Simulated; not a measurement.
Computed with DFT PBE, scalar-relativistic, plane waves, PAW. All cells share a 420 eV cutoff and Γ-centred k meshes spaced at most about 0.3 Å⁻¹ (about 0.25 or finer for metals, 2π included). Spin is collinear in cells that carry moments; the others ran without spin or lost their moments.

These are static total energies at zero pressure.

Problem. Order these relaxed structures of ZrNbTe3 by energy, lowest first, with the energy over the lowest of them.
A. (parallel moments up to 1.7 μB) Space group P4mm (No. 99), tetragonal, a = 5.175 Å, c = 7.293 Å. Zr is surrounded by 1 Te at 2.61 Å, 4 Te at 2.86 Å and 4 Nb at 3.66 Å; Nb is surrounded by 4 Te at 2.90 Å and 4 Zr at 3.66 Å; Te on a site of symmetry 4mm has 1 Zr at 2.61 Å; Te on a site of symmetry 2mm is surrounded by 2 Zr at 2.86 Å and 2 Nb at 2.90 Å.
B. (no moments) Space group P2_1/m (No. 11), monoclinic, a = 7.215 Å, b = 3.758 Å, c = 10.057 Å, β = 105.3°. Zr is surrounded by 6 Te at 2.88–3.06 Å and 1 Nb at 3.65 Å; around Nb lie 6 Te at 2.73–2.94 Å, 2 Nb at 3.20 Å and 1 Zr at 3.65 Å; Te on its first site has 3 Nb at 2.73–2.79 Å; around Te on its second site lie 2 Nb at 2.94 Å and 3 Zr at 2.95–3.06 Å; 1 more site not described.

Solution. B (0 meV/atom), A (641 meV/atom). Counting Te atoms around Nb and Zr (those within 1.25 times the shortest such distance or 1.15 times the sum of covalent radii, 1.27 where that leaves under three; a plus sign parts nearer from farther groups): B has Zr 6, Nb 6; A has Zr 1+4, Nb 4. Both come from invented guesses.

Weakly bound directions are ill-defined at this level, which has no dispersion term (P4mm), and this can change margins and order among such cells. These runs have no spin–orbit coupling, which can matter for Te. Another magnetic order may lie lower. Cells relaxed within their symmetry can be saddle points. Some candidate types were left out of the draw beforehand, so a known form may be missing.
